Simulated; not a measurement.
Below is a relaxed structure of BaZrO2. The cell was found from a structure generator's guess, not taken from experiment.

All numbers below come from an electronic-structure code, DFT PBE, scalar-relativistic, plane waves, PAW. Cutoff 420 eV, Γ-centred mesh, Gaussian smearing, no spin polarisation.

```
CELL_PARAMETERS angstrom
1.95908 1.13108 6.80268
-1.95908 1.13108 6.80268
0.00000 -2.26215 6.80268
ATOMIC_POSITIONS crystal
Ba 0.50000 0.50000 0.50000
Zr 0.00000 0.00000 0.00000
O 0.09660 0.09660 0.09660
O 0.90340 0.90340 0.90340
```

Energies over the elements count from the elements' standard structures at the same level (O₂ as a molecule), with no fitted energy shifts.

Task: What space group does it have?

Result: R-3m (No. 166). Conventional cell: a = 3.918 Å, c = 20.408 Å. Ba is surrounded by 6 O at 2.68 Å, 6 Ba at 3.92 Å and 6 Zr at 4.08 Å; Zr has 2 O at 1.97 Å, 6 Zr at 3.92 Å and 6 Ba at 4.08 Å; around O lie 1 Zr at 1.97 Å and 3 Ba at 2.68 Å.

Task: How far does it lie from the elements in energy?

Result: −2.31 eV/atom.

Task: Is it a metal?

Result: Yes, bands cross the Fermi level on the 12×12×12 mesh.

The last run used a 12×12×12 mesh for its 4-atom cell and Gaussian smearing of 0.10 eV. Symmetry constrained the relaxation, so the result can be a saddle point. Another cell of BaZrO2 relaxed alike, in P4/mmm, lies 0.35 eV/atom lower, so this cell isn't the stable form at this level.

Wall times with 4 atoms in the input, where recorded: PBE single point (2 runs), 3.4 to 15 s each; PBE cell relaxation (3 runs), 62 s to 1.7 min each. They ran on one thread of Arm Neoverse V1. Launch command: `dft run input.yaml --threads 1 --pin off --max-ram 2560MiB --backend cpu --events-out ev --progress --plain --runs-dir out`. Each time covers all that its run computed. The hosts were shared with other jobs. The program was a development build.
